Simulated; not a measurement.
## Two-dimensional Pt (triangular monolayer)

A guessed layer is relaxed in its plane on PAW files, symmetry kept. The start:

```
CELL_PARAMETERS angstrom
2.72000 0.00000 0.00000
-1.36000 2.35559 0.00000
0.00000 0.00000 22.00000
ATOMIC_POSITIONS crystal
Pt 0.00000 0.00000 0.50000
```

Level of theory: DFT with PBE, scalar-relativistic, in the program; a Γ-centred 15×15×1 k mesh, Fermi–Dirac smearing of 0.05 eV, no spin polarisation. LAPW: all electrons, basis error target 1 meV/atom; PAW: frozen-core files, cutoff 420 eV.

The relaxation takes a 15×15×1 mesh and no images along the normal. Single points take 16 Å of vacuum and a dipole correction. Whether the layer is stable against distortions or other structures wasn't tested.

Spin–orbit coupling is left out, which matters for the heavy atoms. Where bands touch without spin–orbit coupling, it can open a gap.

Q: What geometry does it relax to?

A: a = 2.607 Å, flat, shortest distance 2.607 Å. LAPW, relaxing on from there, ends at a = 2.607 Å. The cell:
```yaml
crystal:
  lattice:
    - [2.60681, 0.00000, 0.00000]
    - [-1.30340, 2.25756, 0.00000]
    - [0.00000, 0.00000, 16.00000]
  atoms:
    - { symbol: Pt, position: [0.00000, 0.00000, 0.50000] }
```

Q: What are its gap and its levels against the vacuum?

A: LAPW: no gap, work function 6.45 eV. PAW: no gap, work function 6.46 eV.

Q: How does its energy compare with the elements (Pt fcc)?

A: It lies at +0.831 eV/atom by LAPW and +0.836 eV/atom by PAW.

Q: What changes if relativity is switched off, at the same positions?

A: LAPW then gives: no gap, work function 6.07 eV.

Q: Both vectors of the plane are scaled by 0.95, heights and fractions held. What does LAPW give on a 18×18×1 mesh?

A: The energy rises by 267.8 meV/atom, the mean stress in the plane is 17.0 N/m (positive in compression), and the sheet is: no gap, work function 6.22 eV. Read as harmonic, ΔE/(A·ε²) = C11 + C12 ≈ 290 N/m with the atoms clamped, a rough figure, since a strain of this size isn't harmonic. The energy difference spans two meshes, which adds about a meV/atom of noise.

Timing: 7 timed runs behind this took 7.2 to 53 s of wall time each (median 33 s), on one thread of Intel Xeon Platinum 8259CL (Skylake/Cascade Lake). Launch command: `dft run input.yaml --threads 1 --pin off --max-ram 3584MiB --backend cpu --events-out ev --progress --plain --runs-dir out`. The hosts were shared with other jobs. The program was a development build.
